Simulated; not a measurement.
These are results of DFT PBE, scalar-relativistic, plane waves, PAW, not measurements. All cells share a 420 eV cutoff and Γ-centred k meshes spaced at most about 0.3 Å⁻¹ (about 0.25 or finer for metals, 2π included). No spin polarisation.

These are static total energies at zero pressure.

Two forms of IrRh2 were relaxed alike.

A.

```yaml
crystal:
  lattice:
    - [2.71726, 0.00000, 0.00000]
    - [-1.35863, 2.35322, 0.00000]
    - [0.00000, 0.00000, 6.65794]
  atoms:
    - { symbol: Ir, position: [0.00000, 0.00000, 0.50000] }
    - { symbol: Rh, position: [0.66667, 0.33333, 0.83233] }
    - { symbol: Rh, position: [0.33333, 0.66667, 0.16767] }
```

B.

```yaml
crystal:
  lattice:
    - [2.73343, 0.00000, 0.00000]
    - [-1.36671, 2.36722, 0.00000]
    - [0.00000, 0.00000, 13.21990]
  atoms:
    - { symbol: Ir, position: [0.33333, 0.66667, 0.41640] }
    - { symbol: Ir, position: [0.66667, 0.33333, 0.58360] }
    - { symbol: Rh, position: [0.33333, 0.66667, 0.75073] }
    - { symbol: Rh, position: [0.33333, 0.66667, 0.08261] }
    - { symbol: Rh, position: [0.66667, 0.33333, 0.91739] }
    - { symbol: Rh, position: [0.66667, 0.33333, 0.24927] }
```

Problem. Which is lower in energy, and by how much?

Solution. A is lower, by 56 meV/atom. A has Ir and Rh ordered on fcc sites, space group P-3m1 (No. 164), 14.2 Å³/atom and no gap on its mesh; B has Ir and Rh ordered on hcp sites, space group P-3m1 (No. 164), 14.3 Å³/atom and no gap. In A, Ir is surrounded by 6 Rh at 2.71 Å and 6 Ir at 2.72 Å; Rh is surrounded by 3 Ir at 2.71 Å and 9 Rh at 2.72–2.73 Å. In B, around Ir lie 3 Rh at 2.72 Å and 9 Ir at 2.72–2.73 Å; around Rh on its first site lie 9 Rh at 2.71–2.73 Å and 3 Ir at 2.72 Å; around Rh on its second site lie 12 Rh at 2.69–2.73 Å. Both come from invented guesses. Checks on A: no imaginary mode at Γ (other wave vectors untested).

These runs have no spin–orbit coupling, which can matter for Ir. Cells relaxed within their symmetry can be saddle points.
